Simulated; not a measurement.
Input and output of a zone-centre phonon calculation by perturbation theory on BaO, h-MgO type (a PAW code, PBEsol). The geometry is the PBEsol minimum.

The input:
```yaml
crystal:
  lattice:
    - [4.4910672011, 0.0, 0.0]
    - [-2.2455336006, 3.8893782863, 0.0]
    - [0.0, 0.0, 5.5240968644]
  atoms:
    - { symbol: Ba, position: [0.3333333333, 0.6666666667, 0.25] }
    - { symbol: Ba, position: [0.6666666667, 0.3333333333, 0.75] }
    - { symbol: O, position: [0.6666666667, 0.3333333333, 0.25] }
    - { symbol: O, position: [0.3333333333, 0.6666666667, 0.75] }
kpoints:
  mp_grid: { grid: [6, 6, 4] }
hamiltonian:
  xc: pbesol
scf:
  occupations: { method: fixed }
phonons:
  method: dfpt
  dielectric: true
  qpoints: [[0, 0, 0]]
  rigid_motions: translations
```

Run as `dft run input.yaml --threads 2 --pin off --max-ram 2211MiB --backend cpu --events-out ev --progress --plain --runs-dir out`.

Abridged output:
```
Pseudopotential: Ba, paw, valence charge 10, recommended cutoff 420 eV (normal)
Pseudopotential: O, paw, valence charge 6, recommended cutoff 420 eV (normal)
Functional definition: PBEsol
Crystal: 4 atoms, lattice volume = 96.492 Å³
Basis set: ecut = 420 eV, 1873 PW (Γ)
Bands: 20, of which v1, the nominal top of the filled ones, is band 16 counted from 1 (15 counted from 0)
Symmetry: 24 space group operations
k-points: 47 of 144 (irreducible under 2 space group operations, time reversal used)
SCF iter   1: HF=-12852.079404 eV  Δρ=9.50e-3  dr2=7.66e-2
SCF iter   2: HF=-12852.067913 eV  Δρ=4.60e-3  dr2=1.77e-2
SCF iter   3: HF=-12852.064402 eV  Δρ=7.16e-4  dr2=3.61e-4
SCF iter   4: HF=-12852.064737 eV  Δρ=1.31e-4  dr2=1.73e-5
SCF iter   5: HF=-12852.064748 eV  Δρ=2.98e-5  dr2=1.10e-6
SCF iter   6: HF=-12852.064750 eV  Δρ=8.79e-6  dr2=1.36e-7
SCF iter   7: HF=-12852.064750 eV  Δρ=1.21e-6  dr2=2.06e-9
SCF iter   8: HF=-12852.064750 eV  Δρ=1.80e-7  dr2=2.63e-11
SCF 1 converged in 8 iterations: F = -12852.064750 eV  dr2 = 2.63e-11
SCF 1 converged in 4 iterations: F = -12852.065827 eV  dr2 = 5.10e-9
WARN: field response: ε∞ stands inside a basis, on 8×8×6 points; the force constants stand on the 6×6×4 k-mesh, whose period is 13.91 times the interband length at k = (0.0000, 0.0000, 0.0000), direct gap 2.161 eV, under 14 […]
SCF converged after 8 iterations
Free energy (F): -12852.064750 eV
Fermi energy:    7.050652 eV
--- Phonons (Γ-DFPT): 4 representative perturbations + reference, on 47 of 144 k-points ---
  Γ frequencies (cm⁻¹): 0.00 0.00 0.00 75.92 75.92 91.75 122.45 146.07 241.02 241.02 252.63 252.63
  ε∞ (high-frequency dielectric tensor):
        3.736485     0.000000     0.000000
        0.000000     3.736485     0.000000
        0.000000     0.000000     3.708044
  ε⁰ (static dielectric tensor: ions relaxed, cell fixed):
       10.257235     0.000000     0.000000
        0.000000    10.257235     0.000000
        0.000000     0.000000    62.064283
  ε⁰ − ε∞ (ionic part):
        6.520750     0.000000     0.000000
        0.000000     6.520750     0.000000
        0.000000     0.000000    58.356239
  Born effective charges Z* (e; rows j = field, columns β = displacement):
    site 0:
         2.41805    0.00000    0.00000
         0.00000    2.41805    0.00000
         0.00000    0.00000    2.62719
    site 1:
         2.41805    0.00000    0.00000
         0.00000    2.41805    0.00000
         0.00000    0.00000    2.62719
    site 2:
        -2.41805    0.00000    0.00000
         0.00000   -2.41805    0.00000
         0.00000    0.00000   -2.62719
    site 3:
        -2.41805    0.00000    0.00000
         0.00000   -2.41805    0.00000
         0.00000    0.00000   -2.62719
  ε∞ is read to err by 1.0e-2, Z* by 1.1e-2 e
  optical modes at Γ without the LO–TO term, one row a degenerate level:
      ω (cm⁻¹)  modes    IR ((D/Å)²/amu)
         75.92      2             0.0000
         91.75      1            22.2250
        122.45      1             0.0000
        146.07      1             0.0000
        241.02      2             0.0000
        252.63      2            37.6546
  optical modes at Γ + LO–TO along q̂ = [1.0000, 0.0000, 0.0000]:
      ω (cm⁻¹)  modes    IR ((D/Å)²/amu)
         75.92      2             0.0000
         91.75      1            22.2250
        122.45      1             0.0000
        146.07      1             0.0000
        241.02      2             0.0000
        252.63      1            18.8273
        418.57      1            18.8273
  optical modes at Γ + LO–TO along q̂ = [0.0000, 1.0000, 0.0000]: as above
  optical modes at Γ + LO–TO along q̂ = [0.0000, 0.0000, 1.0000]:
      ω (cm⁻¹)  modes    IR ((D/Å)²/amu)
         75.92      2             0.0000
        122.45      1             0.0000
        146.07      1             0.0000
        241.02      2             0.0000
        252.63      2            37.6546
        375.37      1            22.2250
```

The zone-centre optical frequencies run from 76 to 253 cm⁻¹, none imaginary (the rest of the zone wasn't tested). With the long-range field the highest mode reaches 419 cm⁻¹. The program warns that the force constants, and all that is formed from them, aren't settled on this k mesh. The electronic dielectric tensor ε∞ is 3.74 along x and y, 3.71 along z. With the ions relaxed, ε⁰ is 10 along x and y, 62 along z. Born charges, averaged over directions: Ba +2.49, O -2.49 e.

The cell comes from a prototype generator: it can be a known phase or a hypothetical one. Spin polarisation is off.

Spin-orbit coupling is left out.

Wall time of the runs: PBE band structure (4 atoms), 13 s; PBEsol relaxation (4 atoms), 26 s; PBE relaxation (4 atoms), 35 s; PBEsol phonon run, 2.3 min. They ran on 2 threads (processor not recorded). The times give a sense of scale, and aren't a controlled comparison. The program was a development build.
